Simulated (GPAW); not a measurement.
CuO in GPAW: the effect of strain hydrostatic

CuO:

```
Cu O
1.0
     2.66615    0.00000    0.00000
    -1.33307    2.30895    0.00000
     0.00000    0.00000    2.60203
Cu O
1 1
Direct
  0.00000 0.00000 0.00000
  0.66667 0.33333 0.50000
```

Measurements of this composition are mostly on another form, of space group No. 15.

Alike in all runs:

| Quantity | Value |
| --- | --- |
| Program | GPAW 26.7.0 |
| Task | single point |
| Functional | PBE |
| Potentials or basis | GPAW PAW data sets (gpaw-data 1.2.1) |
| Cutoff | 800 eV |
| Basis | pw |
| k mesh | 11 × 11 × 10 |
| Occupations | fermi-dirac, width 0.05 eV |
| Spin | no spin polarisation |
| Maxiter | 150 |

| strain hydrostatic | pressure (GPa) |
| --- | --- |
| -0.06 | 51.4 |
| -0.04 | 29.4 |
| -0.02 | ? |
| -0.01 | 6.3 |
| 0 | 0.6 |
| 0.01 | -4.2 |
| 0.02 | -8.4 |
| 0.04 | -14.9 |
| 0.06 | -19.4 |

What does the run with strain hydrostatic -0.02 give?

Pressure 12.9 GPa.

Worked out: A parabola through the other rows of the pressure, of slope -745 GPa per unit of strain hydrostatic there, gives 14.0 GPa, against the run's 12.9.

Caveats: with this Cu data set, volumes or pressures lay over 1.5 % or 2 GPa off other programs in two to four cells of ten; the density grid can change from cell to cell, which puts small steps into energies and stress; an odd number of electrons without spin polarisation forces a metal; a magnetic or distorted state may lie lower; the run has no spin polarisation.

Run times: 9 timed runs behind this (PBE single point; inputs of 2 atoms) took 26 to 29 s of wall time each (median 28 s), on one thread of Arm Neoverse V2. The hosts were shared with other jobs, which can slow a run.
